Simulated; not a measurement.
Theory: DFT PBE, scalar-relativistic, plane waves, PAW. All cells share a 420 eV cutoff and Γ-centred k meshes spaced about 0.3 Å⁻¹ or finer (0.25 for metals, 2π included). No spin polarisation in the final relaxations.

All energies are static (0 K, no zero-point motion). All come from trial cells, and lower structures may exist.

Task: These unrelaxed guesses for Al₂H are each relaxed within their symmetry. Order them by the energy at which they end, lowest first.
1.

```
CELL_PARAMETERS angstrom
4.56837 -2.46510 0.00000
4.56837 2.46510 0.00000
0.00000 0.00000 4.61666
ATOMIC_POSITIONS crystal
Al 0.35017 0.01885 0.75000
Al 0.98115 0.64983 0.75000
Al 0.01885 0.35017 0.25000
Al 0.64983 0.98115 0.25000
H 0.70373 0.29627 0.75000
H 0.29627 0.70373 0.25000
```

2.

```
CELL_PARAMETERS angstrom
1.45000 0.83716 5.10000
-1.45000 0.83716 5.10000
0.00000 -1.67432 5.10000
ATOMIC_POSITIONS crystal
Al 0.50000 0.50000 0.50000
Al 0.00000 0.00000 0.00000
H 0.87500 0.87500 0.87500
```

3.

```
CELL_PARAMETERS angstrom
1.43000 0.82561 11.33333
-1.43000 0.82561 11.33333
0.00000 -1.65122 11.33333
ATOMIC_POSITIONS crystal
Al 0.13240 0.13240 0.13240
Al 0.86760 0.86760 0.86760
Al 0.26960 0.26960 0.26960
Al 0.73040 0.73040 0.73040
H 0.01090 0.01090 0.01090
H 0.98910 0.98910 0.98910
```

Result: 3 (ends in R-3m, 0 meV/atom), 2 (ends in R3m, 93 meV/atom), 1 (ends in Cmcm, 117 meV/atom). Even the lowest end lies +0.14 eV/atom against the elements.

No dispersion correction is applied, so the spacing and binding between layers, chains or molecules are poorly described (R-3m), and this can change margins and order among such cells. With hydrogen, zero-point motion can shift such differences by 10 meV/atom or more. A magnetic state wasn't ruled out in cells without spin, among them R3m. With atoms moved at random, R3m (by 72 meV/atom) fell into a lower structure. The R-3m cell has imaginary phonons, to 164i cm⁻¹ on its k mesh, which in a cell without a gap can be an artefact. Without a clear test, and held by symmetry: Cmcm. Some structure types and database cells were kept out of the candidates from the start, so a known form may be missing.

Run times: 6 of the runs behind this (PBE cell relaxation; inputs of 3 to 6 atoms) took 18 s to 1.7 min of wall time each (median 32 s), on one thread of Arm Neoverse V2. Launch command: `dft run input.yaml --threads 1 --pin off --max-ram 2560MiB --backend cpu --events-out ev --progress --plain --runs-dir out`. The hosts were shared with other jobs. The program was a development build.
